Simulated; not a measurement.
# CoCl2 (element-swapped structure): how the settings move a single-point run, part 2 of 2

Question: which choices in the input matter for CoCl2 (element-swapped structure)?

Reference level DFT PBE, plane waves, PAW, scalar-relativistic, collinear spin.

## 5. Changing settings: mp_grid.shift [0.5, 0.5, 0.5]

The input, input.yaml:

```yaml
crystal:
  lattice:
    - [5.60500475, 0.0, 0.0]
    - [0.0, 5.60500475, 0.0]
    - [0.0, 0.0, 3.68445927]
  atoms:
    - { symbol: Co, position: [0.0, 0.0, 0.0], spin: 2.4 }
    - { symbol: Co, position: [0.5, 0.5, 0.5], spin: -2.4 }
    - { symbol: Cl, position: [0.304, 0.304, 0.0] }
    - { symbol: Cl, position: [0.696, 0.696, 0.0] }
    - { symbol: Cl, position: [0.804, 0.196, 0.5] }
    - { symbol: Cl, position: [0.196, 0.804, 0.5] }
kpoints:
  mp_grid: { grid: [3, 3, 5], shift: [0.5, 0.5, 0.5] }
magnetization:
  spin_polarized: true
scf:
  occupations: { method: gaussian, width: 0.0197 }
hamiltonian:
  pseudopotentials: { kind: paw }
  xc: pbe
basis:
  ecutwfc: 420
output:
  forces: true
  stress: true
  eigenvalues: true
```

Started as:

```sh
$ dft run input.yaml --threads 1 --pin off --max-ram 2560MiB --backend cpu --events-out ev --progress --plain --runs-dir out
```

The program printed, shortened:

```text
Warning: RAYON_NUM_THREADS=1 ignored (pool sized by the plan → 1); use --threads N
[...]
Pseudopotentials: kind: paw
Pseudopotential: Co, paw, valence charge 17, recommended cutoff 420 eV (normal), Co.paw
Pseudopotential: Cl, paw, valence charge 7, recommended cutoff 420 eV (normal), Cl.paw
Functional definition: PBE
[...]
Crystal: 6 atoms, lattice volume = 115.751 Å³
Basis set: ecut = 420 eV, 2281 PW (Γ), exchange–correlation on 80×80×50 points (8 copies of the dense FFT grid, shifted against one another)
Bands: 41, of which v1, the nominal top of the filled ones, is band 31 counted from 1 (30 counted from 0)
Symmetry: 8 space group operations
Space group: Cmmm (ITA 65), of the structure as read, at distance tolerance 4.9e-5 Å
Magnetic group: BNS 136.498 (UNI 1158), of the structure as read, at distance tolerance 4.9e-5 Å
k-points: 12 of 45
[...]
Starting moments: Σ|m| = 4.8 μB on 2 of 6 sites
[...]
Per-site moments (μB) at R_I (Å): [(2.3759522459830014, 0.9940048863207984), (-2.375956079351907, 0.9940048863207986), (-0.034522260504441286, 0.9940048863207984), (-0.03452226050444112, 0.9940048863207986), (0.03452401426251698, 0.9940048863207986), (0.03452401426251708, 0.9940048863207986)]
Free energy (F): -14573.440516 eV
[...]
E sigma→0 (E₀):  -14573.440516 eV
Fermi energy:    6.530766 eV
[...]
--- Forces (eV/Å), atoms counted from 1 ---
  atom   1  Co    -0.00000000    -0.00000000     0.00000000
  atom   2  Co     0.00000000     0.00000000     0.00000000
  atom   3  Cl    -0.03904882    -0.03904882     0.00000000
  atom   4  Cl     0.03904882     0.03904882     0.00000000
  atom   5  Cl    -0.03905305     0.03905305     0.00000000
  atom   6  Cl     0.03905305    -0.03905305     0.00000000
[...]
--- Stress (GPa, compression-positive) ---
        2.070412      -0.000011       0.000000
       -0.000011       2.070412       0.000000
        0.000000       0.000000       1.222554
  P = ⅓ Tr σ = 1.7878 GPa (17.878 kbar)
--- Band table (eV; the first three rows and the last of 24) ---
[...]
```

Wall time 21 s (1 thread of Arm Neoverse V1, shared host); peak memory 0.52 GiB.

Changing the k-point mesh moves the energy by -0.4 meV/atom, and the gap on the mesh goes from 0.20 to 0.22 eV. Sampling errors of the energy have no fixed sign. A gap read on a mesh depends on which points the mesh holds, and a coarse mesh shifts the density too.

## 6. A further run, with the input changed

The input, input.yaml:

```yaml
crystal:
  lattice:
    - [5.60500475, 0.0, 0.0]
    - [0.0, 5.60500475, 0.0]
    - [0.0, 0.0, 3.68445927]
  atoms:
    - { symbol: Co, position: [0.0, 0.0, 0.0], spin: 2.4 }
    - { symbol: Co, position: [0.5, 0.5, 0.5], spin: -2.4 }
    - { symbol: Cl, position: [0.304, 0.304, 0.0] }
    - { symbol: Cl, position: [0.696, 0.696, 0.0] }
    - { symbol: Cl, position: [0.804, 0.196, 0.5] }
    - { symbol: Cl, position: [0.196, 0.804, 0.5] }
kpoints:
  mp_grid: { grid: [3, 3, 5], shift: [0, 0, 0] }
magnetization:
  spin_polarized: true
scf:
  occupations: { method: gaussian, width: 0.0197 }
  max_iter: 60
hamiltonian:
  pseudopotentials: { kind: paw }
  xc: pbe
  hubbard: { sites: [{ species: Cl, l: f, u_eff: 30.0 }] }
basis:
  ecutwfc: 420
output:
  forces: true
  stress: true
  eigenvalues: true
```

Started as:

```sh
$ dft run input.yaml --threads 1 --pin off --max-ram 2560MiB --backend cpu --events-out ev --progress --plain --runs-dir out
```

The program printed:

```text
Error: inconsistent input (hamiltonian.hubbard.sites[].l, hamiltonian.hubbard.sites[].shell): the file of Cl doesn't list 4f, and it can't be added: PBE doesn't bind the shell 4f of the free atom, whose level lies at +1.14 eV. Type an atom or ion with it (hamiltonian.pseudopotentials.projection_atoms), take another file or name another shell
```

Wall time 0.12 s (1 thread of Arm Neoverse V1, shared host); peak memory 0.074 GiB.

## 7. Reading the log

The program refused the input before any cycle. The line that matters: «inconsistent input (hamiltonian.hubbard.sites[].l, hamiltonian.hubbard.sites[].shell): the file of Cl doesn't list 4f, and it can't be added: PBE doesn't bind the shell 4f of the free atom, whose level lies at +1.14 eV ...»

Look at the input: hamiltonian.hubbard.sites is [{species: Cl, l: f, u_eff: 30.0}]. There is no such shell to put a U on.

What to do: delete hamiltonian.hubbard.sites.

## 8. Side by side

What follows sums up all 2 parts.

```
                                                                                  run     ending       energy change  pressure (GPa)  gap (eV)  abs. moment (μB)  force (eV/Å)  cycles    time
                                                                            reference  converged                   0             1.8      0.20              5.26          0.06      15    20 s
1: occupations.width 0.05, mixing.algorithm broyden, mixing.beta 0.05, mixing.ndim 16  converged  0.0 meV/atom (σ→0)             1.8         -              5.26          0.06      29    27 s
                                                                    2: ecutwfc 200 eV  converged       +7.35 eV/atom             0.4         -              4.79          0.03      25   9.4 s
                                                     3: mp_grid.shift [0.5, 0.5, 0.5]  converged       -0.4 meV/atom             1.8      0.22              5.26          0.06      17    21 s
                                  4: hubbard.sites [{species: Cl, l: f, u_eff: 30.0}]    refused                   -               -         -                 -             -       -  0.12 s
```

Residual by cycle in the longest SCF loop of each run; runs are numbered as in the table. The quantity is the density residual dr2, in eV.

```
cycle  reference    run 1    run 2    run 3
    1       57.8     57.7     13.6     57.9
    4       0.91     1.36    0.619    0.982
    6     0.0714    0.373  0.00124    0.202
    9     8.4e-4    0.316  0.00145  0.00253
   11     2.2e-5    0.104   4.3e-4   3.0e-5
   14     2.2e-7  0.00136   3.6e-4   6.1e-7
   16          -   7.1e-4   2.5e-4   5.6e-9
   19          -   4.7e-5   4.5e-5        -
   21          -   6.2e-6   3.1e-5        -
   24          -   3.4e-7   2.6e-8        -
   26          -   3.4e-7        -        -
   29          -   1.0e-8        -        -
```

What this shows: Run 2 ran under the cutoff that the potentials recommend, as the log warns, so basis error is mixed into its values. Of the variants the dearest is «occupations.width 0.05, mixing.algorithm broyden, mixing.beta 0.05, mixing.ndim 16» (27 s), the cheapest «ecutwfc 200 eV» (9.4 s), on a shared host. 1 of the 4 altered inputs did not end normally.

The reference is no final answer either: its magnetic state comes from one start and may not be the lowest; the structure is made up and not relaxed.
